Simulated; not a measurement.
## HfCl: from a trial structure to a relaxed crystal

These are results of an electronic-structure code, DFT PBE, scalar-relativistic, plane waves, PAW, not measurements. Cutoff 420 eV, Γ-centred k mesh, Gaussian smearing, no spin polarisation in the final step.

HfCl was placed on the FeB structure type (Pnma, No. 62), with Hf in place of Fe, Cl in place of B, at a guessed volume.

```
Hf Cl
1.0
     7.83712    0.00000    0.00000
     0.00000    4.20167    0.00000
     0.00000    0.00000    5.78050
Hf Cl
4 4
Direct
  0.18000 0.25000 0.12500
  0.82000 0.75000 0.87500
  0.32000 0.75000 0.62500
  0.68000 0.25000 0.37500
  0.03600 0.25000 0.61000
  0.96400 0.75000 0.39000
  0.46400 0.75000 0.11000
  0.53600 0.25000 0.89000
```

Cell and atoms relax at zero pressure; the relaxation can't lower the symmetry of the start. After a coarse first stage the cell is made exact in the group found at 0.06 Å.

Energies over the elements count from the elements' standard structures at the same level (Cl₂ as a molecule), with no empirical corrections.

Question: Describe the relaxed structure.

Answer: It keeps Pnma (No. 62), but not the shape of the type it started on. Conventional cell: a = 6.558 Å, b = 3.141 Å, c = 8.986 Å. Hf has 4 Cl at 2.70–2.71 Å, 2 Hf at 2.95 Å and 2 Hf at 3.14 Å; around Cl lie 4 Hf at 2.70–2.71 Å.

Space group Pnma (No. 62). a = 6.558 Å, b = 3.141 Å, c = 8.986 Å, α = 90.00°, β = 90.00°, γ = 90.00°
```tsv
atom	site	symmetry	x	y	z
Hf	4c	.m.	0.0781	0.2500	0.1270
Cl	4c	.m.	0.0894	0.2500	0.6602
```

Question: What are its volume, energy, density and gap?

Answer: The volume per atom is 23.14 Å³, the density is 7.68 g/cm³ and the energy over the elements is -0.51 eV/atom. The gap on the 6×12×4 mesh is 0 eV (a metal).

The final run used a 6×12×4 mesh on its 8-atom cell and 0.10 eV smearing. The k mesh leaves about 4 meV/atom of noise in metals. Spin–orbit coupling is left out. A structure relaxed within its symmetry needn't be a true minimum.

Cost: 4 runs of about 29 core-minutes in all, on Intel Xeon Platinum 8259CL (Skylake/Cascade Lake) (shared hosts).